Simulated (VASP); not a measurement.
Crystal: TiI2.

```
CELL_PARAMETERS angstrom
0.00000 3.66704 3.66704
3.66704 0.00000 3.66704
3.66704 3.66704 0.00000
ATOMIC_POSITIONS crystal
Ti 0.00000 0.00000 0.00000
I 0.25000 0.25000 0.25000
I 0.75000 0.75000 0.75000
```

The cell comes from a database or a generator and needn't be the stable form of this composition.

```yaml
Program: VASP 6.6.1
Task: relaxation of cell and atoms
Functional: PBE
Potentials_or_basis: VASP PAW PBE potentials, release 54 (Ti, I)
Cutoff: 600 eV
k_mesh: 6 × 6 × 6
Occupations: fermi-dirac, width 0.05 eV
Spin: no spin polarisation
```

At the start: pressure -2.8 GPa; volume 32.87 Å³/atom.

Q: How do energy, volume and symmetry change on relaxing?

A: Over 3 steps the energy falls by 27.5 meV/atom and the volume is 30.05 Å³/atom (-8.6 %); space group Fm-3m (No. 225, to 0.05 Å).

Step by step:
```
step  energy change (eV)  largest force (eV/Å)  pressure (GPa)  volume (Å³)
   1              0.0000                0.0000           -2.83        98.62
   2             -0.0822                0.0000           -0.19        90.56
   3             -0.0825                0.0000           -0.03        90.15
```

Final structure:
```xyz
3
Lattice="0.0000 3.5588 3.5588 3.5588 0.0000 3.5588 3.5588 3.5588 0.0000" Properties=species:S:1:pos:R:3 pbc="T T T"
Ti    0.0000    0.0000    0.0000
I     1.7794    1.7794    1.7794
I     5.3383    5.3383    5.3383
```

The PBE cell relaxation behind this (3 atoms in its input) needed 45 s of wall time on one MPI rank of Intel Xeon 6975P-C (Granite Rapids). The command was `mpirun -np 1 vasp_std > vasp.out`. The host was shared, so the time is rough.
